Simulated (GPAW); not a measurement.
# BAs (Pm-3m) in GPAW: notebook

Aim: see how the results for BAs move with the level of theory and the settings. Levels: PBE, LDA. Tasks: relaxation of cell and atoms.

Program: GPAW 26.7.0. These are calculated values, not measurements. Logs are shortened: lines on timing, memory, paths and dates and some standing lists are left out, and cuts for length are marked. The log counts tension as positive stress, the text compression.

**1. The structure**

The structure is cubic, space group Pm-3m (No. 221). The conventional cell has a = 2.934 Å, b = 2.934 Å, c = 2.934 Å, α = 90.00°, β = 90.00°, γ = 90.00°. B (site symmetry m-3m) has 8 As at 2.54 Å as nearest neighbours. As (site symmetry m-3m) is surrounded by 8 B at 2.54 Å.

The cell was built by a generator and needn't be a form met in nature.

**2. Relaxation of cell and atoms, PBE, target pressure 30 GPa, at which the enthalpy is minimised**

Contents of run.py:

```python
from ase.filters import FrechetCellFilter
from ase.io import read, write
from ase.optimize import BFGS
from ase.units import GPa
from gpaw import GPAW, PW

atoms = read('POSCAR')

calc = GPAW(mode=PW(800),
            xc='PBE',
            kpts={'size': (9, 9, 9), 'gamma': True},
            occupations={'name': 'fermi-dirac', 'width': 0.05},
            nbands=11,
            convergence={'density': 1e-05, 'forces': 0.0001},
            maxiter=150,
            txt='gpaw.txt')
atoms.calc = calc
opt = BFGS(FrechetCellFilter(atoms, scalar_pressure=30 * GPa), trajectory='relax.traj', logfile='-')
done = opt.run(fmax=0.02, steps=60)
calc.write('gs.gpw')
write('result.traj', atoms)
print('Converged:', done)
print('Cell:', atoms.cell.cellpar().round(4))
print('Volume:', round(atoms.get_volume(), 4))
print(atoms.get_scaled_positions().round(5))
```

Contents of POSCAR:

```
BAs
1.0
    2.9343700000      0.0000000000      0.0000000000
    0.0000000000      2.9343700000      0.0000000000
    0.0000000000      0.0000000000      2.9343700000
B As
1 1
Direct
    0.5000000000      0.5000000000      0.5000000000
    0.0000000000      0.0000000000      0.0000000000
```

Potentials or basis: GPAW PAW data sets (gpaw-data 1.2.1), pw.

On the command line:

```sh
> OMP_NUM_THREADS=1 python run.py
```

gpaw.txt:

```text
__  _  _
 | _ |_)|_||  |
 |__||  | ||/\| - 26.7.0

Input parameters:
  mode=PW(ecut=800.0),
  convergence={'density': 1e-05, 'forces': 0.0001},
  kpts=MonkhorstPack(size=(9, 9, 9), gamma=True),
  maxiter=150,
  nbands=11,
  occupations=Occupations(name='fermi-dirac', width=0.05),
  xc=XC(name='PBE')

Diagonalizing LCAO Hamiltonian
Converting LCAO to pw mode
   .------.
  /|      |
 * |      |
 | | B    |
 | .------.
 |/      /
 As-----*

Atoms  # Å, Bohr magnetons
|   | symbol |        x |        y |        z |    initial magnetic moments |
|---|--------|----------|----------|----------|-----------------------------|
| 0 |      B | 1.467185 | 1.467185 | 1.467185 | ( 0.0000,  0.0000,  0.0000) |
| 1 |     As | 0.000000 | 0.000000 | 0.000000 | ( 0.0000,  0.0000,  0.0000) |

Unit cell  # Å
| periodic |        x |        y |        z |  lengths |    angles |
|----------|----------|----------|----------|----------|-----------|
|      yes | 2.934370 | 0.000000 | 0.000000 | 2.934370 | 90.000000 |
|      yes | 0.000000 | 2.934370 | 0.000000 | 2.934370 | 90.000000 |
|      yes | 0.000000 | 0.000000 | 2.934370 | 2.934370 | 90.000000 |

Number of symmetries: 48
Symmetry operations  # r_c * U_cc + t_c -> r_c
|    | kind |            matrix            |
|----|------|------------------------------|
|  0 |  E   |  1, 0, 0,  0, 1, 0,  0, 0, 1 |
|  1 |  σ   |  1, 0, 0,  0, 1, 0,  0, 0,-1 |
|  2 |  σ   |  1, 0, 0,  0, 0, 1,  0, 1, 0 |
|  3 |  C4  |  1, 0, 0,  0, 0, 1,  0,-1, 0 |
|  4 |  C4  |  1, 0, 0,  0, 0,-1,  0, 1, 0 |
|  5 |  σ   |  1, 0, 0,  0, 0,-1,  0,-1, 0 |
|  6 |  σ   |  1, 0, 0,  0,-1, 0,  0, 0, 1 |
|  7 |  C2  |  1, 0, 0,  0,-1, 0,  0, 0,-1 |
|  8 |  σ   |  0, 1, 0,  1, 0, 0,  0, 0, 1 |
[... 222 lines left out ...]
Stress tensor  # eV/Ang^3
|         x |         y |         z |
|-----------|-----------|-----------|
| -0.001957 |  0.000000 |  0.000000 |
|  0.000000 | -0.001957 |  0.000000 |
|  0.000000 |  0.000000 | -0.001957 |

Forces  # eV/Ang
|        x |       y |       z |
|----------|---------|---------|
|  0.00000 | 0.00000 | 0.00000 |  # B    0
| -0.00000 | 0.00000 | 0.00000 |  # As   1

Interpolating wave functions to new cell

           B

       As

Atoms  # Å, Bohr magnetons
|   | symbol |         x |        y |        z |    initial magnetic moments |
|---|--------|-----------|----------|----------|-----------------------------|
| 0 |      B |  1.442858 | 1.442858 | 1.442858 | ( 0.0000,  0.0000,  0.0000) |
| 1 |     As | -0.000000 | 0.000000 | 0.000000 | ( 0.0000,  0.0000,  0.0000) |

Unit cell  # Å
| periodic |         x |         y |        z |  lengths |    angles |
|----------|-----------|-----------|----------|----------|-----------|
|      yes |  2.885715 | -0.000000 | 0.000000 | 2.885715 | 90.000000 |
|      yes | -0.000000 |  2.885715 | 0.000000 | 2.885715 | 90.000000 |
|      yes |  0.000000 |  0.000000 | 2.885715 | 2.885715 | 90.000000 |

Number of symmetries: 48
Symmetry operations  # r_c * U_cc + t_c -> r_c
|    | kind |            matrix            |
|----|------|------------------------------|
|  0 |  E   |  1, 0, 0,  0, 1, 0,  0, 0, 1 |
|  1 |  σ   |  1, 0, 0,  0, 1, 0,  0, 0,-1 |
|  2 |  σ   |  1, 0, 0,  0, 0, 1,  0, 1, 0 |
|  3 |  C4  |  1, 0, 0,  0, 0, 1,  0,-1, 0 |
|  4 |  C4  |  1, 0, 0,  0, 0,-1,  0, 1, 0 |
|  5 |  σ   |  1, 0, 0,  0, 0,-1,  0,-1, 0 |
|  6 |  σ   |  1, 0, 0,  0,-1, 0,  0, 0, 1 |
|  7 |  C2  |  1, 0, 0,  0,-1, 0,  0, 0,-1 |
|  8 |  σ   |  0, 1, 0,  1, 0, 0,  0, 0, 1 |
[... 222 lines left out ...]
Stress tensor  # eV/Ang^3
|         x |         y |         z |
|-----------|-----------|-----------|
| -0.038054 | -0.000000 |  0.000000 |
| -0.000000 | -0.038054 |  0.000000 |
|  0.000000 |  0.000000 | -0.038054 |

Forces  # eV/Ang
|        x |        y |        z |
|----------|----------|----------|
| -0.00000 | -0.00000 |  0.00000 |  # B    0
| -0.00000 | -0.00000 | -0.00000 |  # As   1

Interpolating wave functions to new cell

           B

       As

Atoms  # Å, Bohr magnetons
|   | symbol |         x |         y |         z |    initial magnetic moments |
|---|--------|-----------|-----------|-----------|-----------------------------|
| 0 |      B |  1.366094 |  1.366094 |  1.366094 | ( 0.0000,  0.0000,  0.0000) |
| 1 |     As | -0.000000 | -0.000000 | -0.000000 | ( 0.0000,  0.0000,  0.0000) |

Unit cell  # Å
| periodic |        x |         y |        z |  lengths |    angles |
|----------|----------|-----------|----------|----------|-----------|
|      yes | 2.732189 | -0.000000 | 0.000000 | 2.732189 | 90.000000 |
|      yes | 0.000000 |  2.732189 | 0.000000 | 2.732189 | 90.000000 |
|      yes | 0.000000 | -0.000000 | 2.732189 | 2.732189 | 90.000000 |

Number of symmetries: 48
Symmetry operations  # r_c * U_cc + t_c -> r_c
|    | kind |            matrix            |
|----|------|------------------------------|
|  0 |  E   |  1, 0, 0,  0, 1, 0,  0, 0, 1 |
|  1 |  σ   |  1, 0, 0,  0, 1, 0,  0, 0,-1 |
|  2 |  σ   |  1, 0, 0,  0, 0, 1,  0, 1, 0 |
|  3 |  C4  |  1, 0, 0,  0, 0, 1,  0,-1, 0 |
|  4 |  C4  |  1, 0, 0,  0, 0,-1,  0, 1, 0 |
|  5 |  σ   |  1, 0, 0,  0, 0,-1,  0,-1, 0 |
|  6 |  σ   |  1, 0, 0,  0,-1, 0,  0, 0, 1 |
|  7 |  C2  |  1, 0, 0,  0,-1, 0,  0, 0,-1 |
|  8 |  σ   |  0, 1, 0,  1, 0, 0,  0, 0, 1 |
[... 172 lines left out ...]
SCF iterations
|iter     | |      energy | eigst |  dens |force |
|---------|-|-------------|-------|-------|------|
|iter:   1| |   -8.230447 | -0.17 |       |      |
|iter:   2| |   -8.184374 | -3.17 | -1.03 |      |
|iter:   3| |   -7.887356 | -2.38 | -1.06 |      |
|iter:   4| |   -7.873364 | -3.25 | -1.68 |      |
|iter:   5| |   -7.872706 | -4.54 | -2.40 |      |
|iter:   6| |   -7.872724c| -5.02 | -2.79 |      |
|iter:   7| |   -7.872724c| -8.33c| -4.02 |      |
|iter:   8| |   -7.872724c| -7.83c| -4.50 |      |
|iter:   9| |   -7.872724c| -8.87c| -5.78c|      |
|iter:  10| |   -7.872724c| -9.77c| -6.44c|-24.28c|

Converged in 10 steps
Energy contributions relative to reference atoms: (reference = -62172.463167)

Energy contributions:
  Kinetic:          29.695864
  Coulomb:         -22.486147
  Zero:             -0.015669
  External:          0.000000
  Xc:              -15.063850
  Entropy:          -0.005845
  Spinorbit:         0.000000
  ----------------------------
  Free energy:      -7.875646
  Extrapolated:     -7.872724
[... 22 lines left out ...]
Stress tensor  # eV/Ang^3
|         x |         y |         z |
|-----------|-----------|-----------|
| -0.228800 |  0.000000 |  0.000000 |
|  0.000000 | -0.228800 |  0.000000 |
|  0.000000 |  0.000000 | -0.228800 |

Forces  # eV/Ang
|       x |        y |        z |
|---------|----------|----------|
| 0.00000 | -0.00000 | -0.00000 |  # B    0
| 0.00000 | -0.00000 |  0.00000 |  # As   1

Interpolating wave functions to new cell

           B

       As

Atoms  # Å, Bohr magnetons
|   | symbol |         x |         y |        z |    initial magnetic moments |
|---|--------|-----------|-----------|----------|-----------------------------|
| 0 |      B |  1.380449 |  1.380449 | 1.380449 | ( 0.0000,  0.0000,  0.0000) |
| 1 |     As | -0.000000 | -0.000000 | 0.000000 | ( 0.0000,  0.0000,  0.0000) |

Unit cell  # Å
| periodic |         x |         y |         z |  lengths |    angles |
|----------|-----------|-----------|-----------|----------|-----------|
|      yes |  2.760898 | -0.000000 |  0.000000 | 2.760898 | 90.000000 |
|      yes |  0.000000 |  2.760898 | -0.000000 | 2.760898 | 90.000000 |
|      yes | -0.000000 | -0.000000 |  2.760898 | 2.760898 | 90.000000 |

Number of symmetries: 48
Symmetry operations  # r_c * U_cc + t_c -> r_c
|    | kind |            matrix            |
|----|------|------------------------------|
|  0 |  E   |  1, 0, 0,  0, 1, 0,  0, 0, 1 |
|  1 |  σ   |  1, 0, 0,  0, 1, 0,  0, 0,-1 |
|  2 |  σ   |  1, 0, 0,  0, 0, 1,  0, 1, 0 |
|  3 |  C4  |  1, 0, 0,  0, 0, 1,  0,-1, 0 |
|  4 |  C4  |  1, 0, 0,  0, 0,-1,  0, 1, 0 |
|  5 |  σ   |  1, 0, 0,  0, 0,-1,  0,-1, 0 |
|  6 |  σ   |  1, 0, 0,  0,-1, 0,  0, 0, 1 |
|  7 |  C2  |  1, 0, 0,  0,-1, 0,  0, 0,-1 |
|  8 |  σ   |  0, 1, 0,  1, 0, 0,  0, 0, 1 |
[... 221 lines left out ...]
Stress tensor  # eV/Ang^3
|         x |         y |         z |
|-----------|-----------|-----------|
| -0.181572 |  0.000000 |  0.000000 |
|  0.000000 | -0.181572 | -0.000000 |
|  0.000000 | -0.000000 | -0.181572 |

Forces  # eV/Ang
|        x |       y |        z |
|----------|---------|----------|
| -0.00000 | 0.00000 | -0.00000 |  # B    0
| -0.00000 | 0.00000 |  0.00000 |  # As   1

Interpolating wave functions to new cell

           B

       As

Atoms  # Å, Bohr magnetons
|   | symbol |         x |         y |        z |    initial magnetic moments |
|---|--------|-----------|-----------|----------|-----------------------------|
| 0 |      B |  1.378668 |  1.378668 | 1.378668 | ( 0.0000,  0.0000,  0.0000) |
| 1 |     As | -0.000000 | -0.000000 | 0.000000 | ( 0.0000,  0.0000,  0.0000) |

Unit cell  # Å
| periodic |         x |         y |         z |  lengths |    angles |
|----------|-----------|-----------|-----------|----------|-----------|
|      yes |  2.757337 | -0.000000 | -0.000000 | 2.757337 | 90.000000 |
|      yes |  0.000000 |  2.757337 | -0.000000 | 2.757337 | 90.000000 |
|      yes | -0.000000 | -0.000000 |  2.757337 | 2.757337 | 90.000000 |

Number of symmetries: 48
Symmetry operations  # r_c * U_cc + t_c -> r_c
|    | kind |            matrix            |
|----|------|------------------------------|
|  0 |  E   |  1, 0, 0,  0, 1, 0,  0, 0, 1 |
|  1 |  σ   |  1, 0, 0,  0, 1, 0,  0, 0,-1 |
|  2 |  σ   |  1, 0, 0,  0, 0, 1,  0, 1, 0 |
|  3 |  C4  |  1, 0, 0,  0, 0, 1,  0,-1, 0 |
|  4 |  C4  |  1, 0, 0,  0, 0,-1,  0, 1, 0 |
|  5 |  σ   |  1, 0, 0,  0, 0,-1,  0,-1, 0 |
|  6 |  σ   |  1, 0, 0,  0,-1, 0,  0, 0, 1 |
|  7 |  C2  |  1, 0, 0,  0,-1, 0,  0, 0,-1 |
|  8 |  σ   |  0, 1, 0,  1, 0, 0,  0, 0, 1 |
[... 172 lines left out ...]
SCF iterations
|iter     | |      energy | eigst |  dens |force |
|---------|-|-------------|-------|-------|------|
|iter:   1| |   -7.991194 | -3.41 |       |      |
|iter:   2| |   -7.991168 | -6.36 | -2.66 |      |
|iter:   3| |   -7.991008c| -5.63 | -2.69 |      |
|iter:   4| |   -7.990998c| -6.53 | -3.31 |      |
|iter:   5| |   -7.990998c| -7.76c| -4.01 |      |
|iter:   6| |   -7.990998c| -7.55c| -4.45 |      |
|iter:   7| |   -7.990998c| -8.29c| -5.58c|      |
|iter:   8| |   -7.990998c| -9.50c| -6.16c|-24.58c|

Converged in 8 steps
Energy contributions relative to reference atoms: (reference = -62172.463167)

Energy contributions:
  Kinetic:          26.468830
  Coulomb:         -20.045822
  Zero:             -0.013316
  External:          0.000000
  Xc:              -14.397520
  Entropy:          -0.006340
  Spinorbit:         0.000000
  ----------------------------
  Free energy:      -7.994168
  Extrapolated:     -7.990998
[... 22 lines left out ...]
Stress tensor  # eV/Ang^3
|         x |         y |         z |
|-----------|-----------|-----------|
| -0.187091 |  0.000000 |  0.000000 |
|  0.000000 | -0.187091 | -0.000000 |
|  0.000000 | -0.000000 | -0.187091 |

Forces  # eV/Ang
|        x |       y |       z |
|----------|---------|---------|
| -0.00000 | 0.00000 | 0.00000 |  # B    0
| -0.00000 | 0.00000 | 0.00000 |  # As   1

# Writing to gs.gpw (mode='')
```

Wall time 32 s (1 thread of Arm Neoverse V1, shared host); peak memory 0.19 GiB.

What came out:

```yaml
Free_energy: -7.9942 eV
Relaxed_volume: 10.48 Å³/atom
Relaxed_cell: a = 2.757 Å, b = 2.757 Å, c = 2.757 Å, α = 90.00°, β = 90.00°, γ = 90.00°
Space_group_after_relaxing_to_0.05_Å: Pm-3m (No. 221)
Energy_change_on_relaxing_the_enthalpy_is_what_falls: +172.2 meV/atom
Ionic_steps: 5
Pressure_after_relaxing: 30.0 GPa
Band_gap_on_the_k_mesh: none (metal or under the smearing width)
```

The path:
```csv
step,energy change (eV),largest force (eV/Å),pressure (GPa),volume (Å³)
1,0.0000,0.0000,0.31,25.27
2,0.0242,0.0000,6.10,24.03
3,0.4626,0.0000,36.66,20.40
4,0.3293,0.0000,29.09,21.05
5,0.3443,0.0000,29.98,20.96
```

Final structure:
```xyz
2
Lattice="2.7573 0.0000 0.0000 0.0000 2.7573 0.0000 0.0000 0.0000 2.7573" Properties=species:S:1:pos:R:3 pbc="T T T"
B     1.3787    1.3787    1.3787
As    0.0000    0.0000    0.0000
```

Caveat: the real-space grid changes only in steps as the cell moves; the volume moved by over 15 % at a fixed basis, so the end points are rough.

**3. Relaxation of cell and atoms, LDA**

Contents of run.py:

```python
from ase import Atoms
from ase.filters import FrechetCellFilter
from ase.io import write
from ase.optimize import BFGS
from gpaw import GPAW, PW

atoms = Atoms(['B', 'As'],
              cell=[[2.93437, 0.0, 0.0],
                    [0.0, 2.93437, 0.0],
                    [0.0, 0.0, 2.93437]],
              scaled_positions=[[0.5, 0.5, 0.5],
                                [0.0, 0.0, 0.0]],
              pbc=True)

calc = GPAW(mode=PW(800),
            xc='LDA',
            kpts={'size': (9, 9, 9), 'gamma': True},
            occupations={'name': 'fermi-dirac', 'width': 0.05},
            nbands=11,
            convergence={'density': 1e-05, 'forces': 0.0001},
            maxiter=150,
            txt='gpaw.txt')
atoms.calc = calc
opt = BFGS(FrechetCellFilter(atoms), trajectory='relax.traj', logfile='-')
done = opt.run(fmax=0.02, steps=60)
calc.write('gs.gpw')
write('result.traj', atoms)
print('Converged:', done)
print('Cell:', atoms.cell.cellpar().round(4))
print('Volume:', round(atoms.get_volume(), 4))
print(atoms.get_scaled_positions().round(5))
```

Potentials or basis: the program's PAW data sets (release 1.2.1) made for this functional, pw.

On the command line:

```sh
> OMP_NUM_THREADS=1 python run.py
```

Run time: 24 s. Hardware: 1 thread of Arm Neoverse V1, shared host; peak memory 0.2 GiB.

The run converged. Its results:

| Item | Value |
| --- | --- |
| Free energy | -9.8300 eV |
| Relaxed volume | 12.00 Å³/atom |
| Relaxed cell | a = 2.885 Å, b = 2.885 Å, c = 2.885 Å, α = 90.00°, β = 90.00°, γ = 90.00° |
| Space group after relaxing (to 0.05 Å) | Pm-3m (No. 221) |
| Energy gained by relaxing | 10.8 meV/atom |
| Ionic steps | 4 |
| Pressure after relaxing | 0.0 GPa |
| Band gap on the k mesh | none (metal or under the smearing width) |

The path:
| step | energy change (eV) | largest force (eV/Å) | pressure (GPa) | volume (Å³) |
| --- | --- | --- | --- | --- |
| 1 | 0.0000 | 0.0000 | -5.38 | 25.27 |
| 2 | -0.0069 | 0.0000 | -4.53 | 25.04 |
| 3 | -0.0215 | 0.0000 | 0.45 | 23.91 |
| 4 | -0.0217 | 0.0000 | -0.03 | 24.01 |

Final structure:
```
B As
1.0
     2.88478    0.00000    0.00000
     0.00000    2.88478    0.00000
     0.00000    0.00000    2.88478
B As
1 1
Direct
  0.50000 0.50000 0.50000
  0.00000 0.00000 0.00000
```

Levels at points of the mesh, in eV from the Fermi level:
```csv
k point,band 1,band 2,band 3,band 4,band 5,band 6,band 7,band 8
"(0.00, 0.00, 0.00)",-16.14,-0.82,-0.82,-0.82,0.32,5.81,5.81,9.78
```

Caveat: the real-space grid changes only in steps as the cell moves.
